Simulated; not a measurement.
## What a trial cell of ZrGe2 relaxes into

Theory: DFT PBE, scalar-relativistic, plane waves, PAW. Cutoff 420 eV, Γ-centred k mesh, Gaussian smearing, no spin polarisation in the final step.

ZrGe2 was placed on the beta-cristobalite structure type (Fd-3m, No. 227), with Zr in place of Si, Ge in place of O, at a guessed volume.

```
CELL_PARAMETERS angstrom
0.00000 3.95758 3.95758
3.95758 0.00000 3.95758
3.95758 3.95758 0.00000
ATOMIC_POSITIONS crystal
Zr 0.50000 0.50000 0.50000
Zr 0.75000 0.75000 0.75000
Ge 0.62500 0.62500 0.62500
Ge 0.12500 0.62500 0.62500
Ge 0.62500 0.62500 0.12500
Ge 0.62500 0.12500 0.62500
```

Cell and atoms relax at zero pressure; the relaxation can't lower the symmetry of the start. After a coarse first stage the cell is made exact in the group found at 0.06 Å.

Formation energies are uncorrected and refer to the elements' standard structures at the same level.

Question: Describe the relaxed structure.

Answer: It keeps Fd-3m (No. 227). The result has the beta-cristobalite structure. Conventional cell: a = 12.235 Å. Zr has 4 Ge at 2.65 Å; around Ge lie 2 Zr at 2.65 Å.

Space group Fd-3m:1 (No. 227). a = 12.235 Å, b = 12.235 Å, c = 12.235 Å, α = 90.00°, β = 90.00°, γ = 90.00°
```csv
atom,site,symmetry,x,y,z
Zr,8a,-43m,0.5000,0.0000,0.5000
Ge,16c,.-3m,0.1250,0.1250,0.1250
```

Question: What are its volume, energy, density and gap?

Answer: The volume per atom is 76.31 Å³, the density is 1.72 g/cm³ and the energy over the elements is 1.26 eV/atom. The gap on the 6×6×6 mesh is 0 eV (a metal).

The final run used a 6×6×6 mesh on its 6-atom cell and 0.10 eV smearing. The k mesh leaves about 4 meV/atom of noise in metals. Symmetry constrained the relaxation, so the result can be a saddle point.

Cost: 3 runs of about 1.6 core-minutes in all, on Intel Xeon 6975P-C (Granite Rapids) (shared hosts).